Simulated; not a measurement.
Consider a crystal of LiBH4 in space group Fdd2 (No. 43), with Li on 8a; B on 8a; H on 16b and 16b. The cell of LiBH4 is invented: 4-connected net, bridging atoms on its edges, bridges bent.

Level of theory: DFT PBE, scalar-relativistic, plane waves, PAW. Cutoff 420 eV, Γ-centred mesh, Gaussian smearing, no spin polarisation.

Energies over the elements count from the elements' standard structures at the same level (H₂ as a molecule), with no fitted energy shifts.

**Question.** Which cell and coordinates does it relax to?

**Answer.**

Space group Fdd2 (No. 43). a = 4.197 Å, b = 8.060 Å, c = 12.628 Å, α = 90.00°, β = 90.00°, γ = 90.00°
| atom | site | symmetry | x | y | z |
| --- | --- | --- | --- | --- | --- |
| Li | 8a | ..2 | 0.5000 | 0.0000 | 0.2801 |
| B | 8a | ..2 | 0.0000 | 0.0000 | 0.1964 |
| H | 16b | 1 | 0.6189 | 0.3919 | 0.2520 |
| H | 16b | 1 | 0.4546 | 0.1846 | 0.3911 |

Li has 2 H at 1.86 Å, 2 H at 2.05 Å, 2 H at 2.21 Å and 2 B at 2.35 Å; around B lie 4 H at 1.23 Å and 2 Li at 2.35 Å; around H on its first site lie 1 B at 1.23 Å and 1 Li at 1.86 Å; H on its second site has 1 B at 1.23 Å, 3 H at 1.98–2.01 Å, 1 Li at 2.05 Å and 1 Li at 2.21 Å. Another local minimum with the same sites may exist.

**Question.** Where does its energy lie, and is it a metal?

**Answer.** The energy over the elements is −0.299 eV/atom and the gap on the 6×6×6 mesh of the 12-atom cell is 6.55 eV.

The last run used Gaussian smearing of 0.02 eV. Kohn–Sham gaps at this level usually fall short of measured ones. With hydrogen, zero-point motion can shift formation energies by some tens of meV/atom. A later test with randomly moved atoms ended 4 meV/atom lower on a coarse mesh, in P1 at a loose tolerance, which is no clear verdict on its stability. Another cell of LiBH4 relaxed alike, in Pnma, lies 39 meV/atom lower, so this cell isn't the stable form at this level.

Wall time of the runs, where recorded: PBE single point (12 atoms), 8.3 s; PBE cell relaxation (3 runs, 12 to 24 atoms), 80 s to 2.3 min each. They ran on one thread of Arm Neoverse V1. Launch command: `dft run input.yaml --threads 1 --pin off --max-ram 2560MiB --backend cpu --events-out ev --progress --plain --runs-dir out`. This isn't a like-for-like benchmark. The hosts were shared with other jobs. The program was a development build.
